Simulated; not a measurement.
# ZnCr2S4 (Kalininite): the cost of one run

Computed with an electronic-structure code (DFT PBE+U (U_eff = 3.7 eV on Cr 3d), scalar-relativistic, plane waves, PAW, unless a step's input says otherwise).

## (1) Starting point

Symmetry: Fd-3m, No. 227, cubic system. The conventional cell has a = 9.986 Å, b = 9.986 Å, c = 9.986 Å, α = 90.00°, β = 90.00°, γ = 90.00°. Zn (site symmetry -43m) is surrounded by 4 S at 2.32 Å. Cr (site symmetry -3m) has 6 S at 2.41 Å as nearest neighbours. Around S (site symmetry 3m) lie 1 Zn at 2.32 Å and 3 Cr at 2.41 Å.

Coordinates:

```cif
data_structure
_symmetry_space_group_name_H-M 'Fd-3m:1'
_symmetry_Int_Tables_number 227
_cell_length_a 9.9860
_cell_length_b 9.9860
_cell_length_c 9.9860
_cell_angle_alpha 90.000
_cell_angle_beta 90.000
_cell_angle_gamma 90.000
_cell_volume 995.81
loop_
_atom_site_label
_atom_site_type_symbol
_atom_site_symmetry_multiplicity
_atom_site_Wyckoff_symbol
_atom_site_fract_x
_atom_site_fract_y
_atom_site_fract_z
_atom_site_occupancy
Zn1 Zn 8 b 0.00000 0.00000 0.50000 1
Cr1 Cr 16 c 0.12500 0.12500 0.12500 1
S1 S 32 e 0.38420 0.88420 0.38420 1
```

Starting moments: Cr 3.00 μB.

## (2) A coarse mesh, to find the state of the open shells

input.yaml reads:

```yaml
crystal:
  lattice:
    - [0.0, 4.993, 4.993]
    - [4.993, 0.0, 4.993]
    - [4.993, 4.993, 0.0]
  atoms:
    - { symbol: Zn, position: [0.0, 0.0, 0.0] }
    - { symbol: Zn, position: [0.25, 0.25, 0.25] }
    - { symbol: Cr, position: [0.625, 0.625, 0.625], spin: 3.0 }
    - { symbol: Cr, position: [0.125, 0.625, 0.625], spin: 3.0 }
    - { symbol: Cr, position: [0.625, 0.625, 0.125], spin: 3.0 }
    - { symbol: Cr, position: [0.625, 0.125, 0.625], spin: 3.0 }
    - { symbol: S, position: [0.3842, 0.3842, 0.3842] }
    - { symbol: S, position: [0.4026, 0.8658, 0.8658] }
    - { symbol: S, position: [0.3842, 0.3842, 0.8474] }
    - { symbol: S, position: [0.8658, 0.4026, 0.8658] }
    - { symbol: S, position: [0.8474, 0.3842, 0.3842] }
    - { symbol: S, position: [0.8658, 0.8658, 0.8658] }
    - { symbol: S, position: [0.3842, 0.8474, 0.3842] }
    - { symbol: S, position: [0.8658, 0.8658, 0.4026] }
basis:
  ecutwfc: 420
  ecutrho_ratio: 4
kpoints:
  mp_grid: { grid: [3, 3, 3] }
hamiltonian:
  xc: pbe
  hubbard: { sites: [{ species: Cr, l: d, u_eff: 3.7 }] }
scf:
  occupations: { method: gaussian, width: 0.05 }
output:
  forces: true
  stress: true
  eigenvalues: true
  populations: true
  hubbard: { sites: [{ species: Cr, l: d }] }
magnetization:
  spin_polarized: true
```

Launch:

```console
$ dft run input.yaml --threads 8 --pin off --max-ram 22528MiB --backend cpu --events-out ev --progress --plain --runs-dir out
```

**Question.** How long does this run take on 8 threads of Arm Neoverse V1, shared host, and how much memory does it need?

About 5.7 s, with a peak of 1.1 GiB.
